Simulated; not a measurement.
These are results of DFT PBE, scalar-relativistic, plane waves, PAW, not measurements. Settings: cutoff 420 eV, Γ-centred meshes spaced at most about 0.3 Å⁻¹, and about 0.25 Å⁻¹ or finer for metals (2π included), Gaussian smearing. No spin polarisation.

Each guess is relaxed in cell and atoms at zero pressure, on a coarse mesh first where it starts far from rest and then on a converged one. The steps can't lower the symmetry of the start, but it can rise. Energies are static (0 K, no zero-point motion).

Two unrelaxed guesses for Sn3SbSe:

A.

Space group R3m:H (No. 160). a = 6.751 Å, b = 6.751 Å, c = 10.222 Å, α = 90.00°, β = 90.00°, γ = 120.00°
```json
{"atom": "Sn", "site": "9b", "symmetry": ".m", "x": "0.0197", "y": "0.5099", "z": "0.0775"}
{"atom": "Sb", "site": "3a", "symmetry": "3m", "x": "0.3333", "y": "0.6667", "z": "0.6260"}
{"atom": "Se", "site": "3a", "symmetry": "3m", "x": "0.3333", "y": "0.6667", "z": "0.1597"}
```

B.

Space group Pm-3m (No. 221). a = 5.478 Å, b = 5.478 Å, c = 5.478 Å, α = 90.00°, β = 90.00°, γ = 90.00°
| atom | site | symmetry | x | y | z |
| --- | --- | --- | --- | --- | --- |
| Sn | 3d | 4/mm.m | 0.5000 | 0.0000 | 0.0000 |
| Sb | 1b | m-3m | 0.5000 | 0.5000 | 0.5000 |
| Se | 1a | m-3m | 0.0000 | 0.0000 | 0.0000 |

Problem. Do they relax into the same structure? If not, which is lower?

Solution. No. A ends lower, by 225 meV/atom. A: R3m at 26.9 Å³/atom → R3m at 36.4 Å³/atom; B: Pm-3m at 32.9 Å³/atom → Pm-3m (antiperovskite type) at 34.1 Å³/atom. Counting Sb or Se atoms around Sn (for each partner element, those within 1.25 times its shortest distance or 1.15 times the sum of covalent radii, where it is the nearest in units of that sum or under 1.3), the end of A has Sn 3 and the end of B has Sn 2. End of A. Conventional cell: a = 6.853 Å, c = 13.431 Å. Around Sn lie 1 Se at 2.87 Å, 1 Sb at 2.95 Å, 1 Se at 3.14 Å, 2 Sn at 3.20 Å and 2 Sn at 3.66 Å; Sb is surrounded by 3 Sn at 2.95 Å; Se has 3 Sn at 2.87 Å and 3 Sn at 3.14 Å. End of B. Conventional cell: a = 5.543 Å. Sn has 2 Se at 2.77 Å, 4 Sb at 3.92 Å and 8 Sn at 3.92 Å; Sb has 12 Sn at 3.92 Å (long contacts); around Se lie 6 Sn at 2.77 Å.

Ends held by symmetry can be saddle points. Even the lowest of the cells shown lies +0.12 eV/atom against the elements. Spin–orbit coupling, which can matter for Sb, is left out. Some candidate types were left out of the draw beforehand, so a known form may be missing.
